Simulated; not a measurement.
Method: DFT PBE, scalar-relativistic, plane waves, PAW, and for the lanthanide a 4f-in-core norm-conserving potential. Settings: cutoff 690 eV, Γ-centred meshes spaced at most about 0.3 Å⁻¹, and about 0.25 Å⁻¹ or finer for metals (2π included), Gaussian smearing. No spin polarisation in the final relaxations.

Temperature and zero-point effects are left out. All come from trial cells, and lower structures may exist.

Task: Order these relaxed structures of Sm2C3 by energy, lowest first, with the energy over the lowest of them.
1. Space group I4/mmm (No. 139), tetragonal, a = 4.941 Å, c = 6.142 Å. Around Sm lie 2 C at 2.47 Å, 4 C at 2.82 Å and 4 C at 3.00 Å; around C on a site of symmetry 4mm lie 1 C at 1.36 Å, 1 C at 2.72 Å, 4 Sm at 2.82 Å and 4 Sm at 3.00 Å; around C on a site of symmetry 4/mmm lie 2 C at 1.36 Å and 4 Sm at 2.47 Å.
2. Space group P4/mmm (No. 123), tetragonal, a = 3.414 Å, c = 8.190 Å. Sm is surrounded by 4 C at 2.56 Å; C on a site of symmetry 4mm has 1 C at 1.33 Å and 4 Sm at 2.56 Å; around C on a site of symmetry 4/mmm lie 2 C at 1.33 Å.
3. Space group P-3m1 (No. 164), trigonal, a = 4.210 Å, c = 5.371 Å. Sm has 4 C at 2.44–2.55 Å and 4 C at 2.75–2.82 Å; around C on a site of symmetry 3m lie 4 Sm at 2.44–2.55 Å, 1 Sm at 2.82 Å and 3 C at 2.87 Å; C on a site of symmetry -3m is surrounded by 6 Sm at 2.75 Å and 6 C at 2.87 Å.

Result: 2 (0 meV/atom), 1 (58 meV/atom), 3 (997 meV/atom). Forms: 2 P4/mmm; 1 I4/mmm; 3 P-3m1. Counting C atoms around Sm (those within 1.25 times the shortest such distance or 1.15 times the sum of covalent radii, 1.27 where that leaves under three; a plus sign parts nearer from farther groups): cell 2 has Sm 4; cell 1 has Sm 2+8; cell 3 has Sm 8. Cell 2 holds C–C units of three or more atoms (shortest 1.33 Å); cell 1 holds C–C units of three or more atoms (shortest 1.36 Å) (bonds between like non-metal atoms; other contacts aren't counted). Even the lowest lies +0.09 eV/atom against the elements.

Cells relaxed within their symmetry can be saddle points. Some candidate types were left out of the draw beforehand, so a known form may be missing.

The lanthanide is trivalent by construction, without f bands, f moments or other valences. The reference runs of the other elements, and any phases without the lanthanide, used 420 eV, which shifts energies against them by under 10 meV/atom. The lanthanide's reference is the lowest of its hcp, dhcp and fcc cells.

Run times: 3 of the runs behind this (PBE cell relaxation; inputs of 5 atoms) took 4.7 to 9.4 min of wall time each, on one thread of Intel Xeon at 2.5 GHz (Skylake/Cascade Lake). Launch command: `dft run input.yaml --threads 1 --pin off --max-ram 2560MiB --backend cpu --events-out ev --progress --plain --runs-dir out`. The hosts were shared, and the program was a development build.
